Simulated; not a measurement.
# SnO2: the cell at several levels of theory

One table from this session's results is given with a row withheld; the runs are named, their logs left out.

The runs shown are made with an electronic-structure code. PAW datasets, plane waves, zero pressure. Spin-unpolarised throughout. Whether this structure exists isn't addressed.

### The structure to begin with

In-plane lattice: a = 2.912 Å, b = 2.912 Å, γ = 120.0°; thickness between the outer nuclei 2.37 Å. Around Sn lie 6 O at 2.06 Å; around O lie 3 Sn at 2.06 Å.

Structure file:

```xyz
3
Lattice="2.9124 0.0000 0.0000 -1.4562 2.5222 0.0000 0.0000 0.0000 18.0000" Properties=species:S:1:pos:R:3 pbc="T T F"
Sn    0.0000    0.0000    9.0000
O     0.0000    1.6815   10.1834
O     1.4562    0.8407    7.8166
```
Two periodic directions, a and b.

Set-up of the first run:

The input, input.yaml:

```yaml
crystal:
  lattice:
    - [2.91238592, 0.0, 0.0]
    - [-1.45619296, 2.5222001923, 0.0]
    - [0.0, 0.0, 18.0]
  atoms:
    - { symbol: Sn, position: [0.0, 0.0, 0.5] }
    - { symbol: O, position: [0.3333333333, 0.6666666667, 0.5657451751] }
    - { symbol: O, position: [0.6666666667, 0.3333333333, 0.4342548249] }
  periodic: [true, true, false]
kpoints:
  mp_grid: { grid: [12, 12, 1] }
hamiltonian:
  xc: pbe
scf:
  occupations: { method: fermi_dirac, width: 0.02 }
relax:
  f_tol: 0.005
  cell: {}
```

Among the steps run: PBE: cell and atoms; Relaxation with r2SCAN; Relaxation with PBEsol; LDA: cell and atoms; Relaxing with HSE06.

One table of the session follows, with a row left open; its other results are not shown here.

It belongs to the step «The cells side by side». 

```
 level  a (Å)  area (Å²/atom)
   PBE  3.227           3.006
r2SCAN  3.189           2.936
PBEsol      ?               ?
   LDA  3.171           2.902
 HSE06  3.183           2.926
```

Q: Estimate the row for PBEsol from the others.

**Answer.** a (Å): 3.192; area (Å²/atom): 2.942. In the column «a (Å)» it lies between r2SCAN (3.189) and PBE (3.227).

In words: From the start to the first minimum the area moved by +22.8 %. LDA gives the smallest cell and PBE the largest; they differ by 3.6 % in area, a mean of 1.8 % in length. The meshes differ: PBE 12×12×1, r2SCAN 12×12×1, PBEsol 12×12×1, LDA 12×12×1, HSE06 6×6×1.

Limits of these values: Warnings in the runs' records: band table not solved further, slab cell height set, xc potential rough in thin density.
